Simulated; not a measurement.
```yaml
crystal:
  lattice:
    - [3.6254710432, 0.0, 0.0]
    - [-1.8127355216, 3.1397500241, 0.0]
    - [0.0, 0.0, 5.848637249]
  atoms:
    - { symbol: Hf, position: [0.0, 0.0, 0.0] }
    - { symbol: S, position: [0.3333333333, 0.6666666667, 0.252] }
    - { symbol: S, position: [0.6666666667, 0.3333333333, 0.748] }
basis:
  ecutwfc: 420
  ecutrho_ratio: 4
kpoints:
  mp_grid: { grid: [12, 12, 6] }
hamiltonian:
  xc: pbe
scf:
  occupations: { method: gaussian, width: 0.05 }
output:
  forces: true
  stress: true
  eigenvalues: true
relax:
  f_tol: 0.01
  max_steps: 60
  cell: { stress_tol: 0.04 }
```

What does this input ask for?

It asks for a full relaxation of cell and atoms of HfS2 with PBE (scalar-relativistic), a cutoff of 420 eV (density cutoff 4 times that), a Γ-centred 12×12×6 mesh and Gaussian smearing of 0.05 eV, without spin polarisation. Stop at forces under 0.01 eV/Å and stress under 0.04 GPa, or after 60 steps. Forces, stress and eigenvalues are wanted.

How large is the problem?

38 valence electrons, 1511 plane waves at Γ (in the final cell), 12 symmetry operations and 100 irreducible k-points; it took 107 SCF iterations in all.

Launched as:
```sh
dft run input.yaml --threads 2 --pin off --max-ram 2662MiB --backend cpu --events-out ev --progress --plain --runs-dir out
```

About how long does the run take on 2 threads of Arm Neoverse V2 (shared host), and how much memory does it need?

About 80 s, with a peak of 0.45 GiB.

The cell came from substitution into a structure type; no database entry of this phase was matched, which doesn't show that none exists.
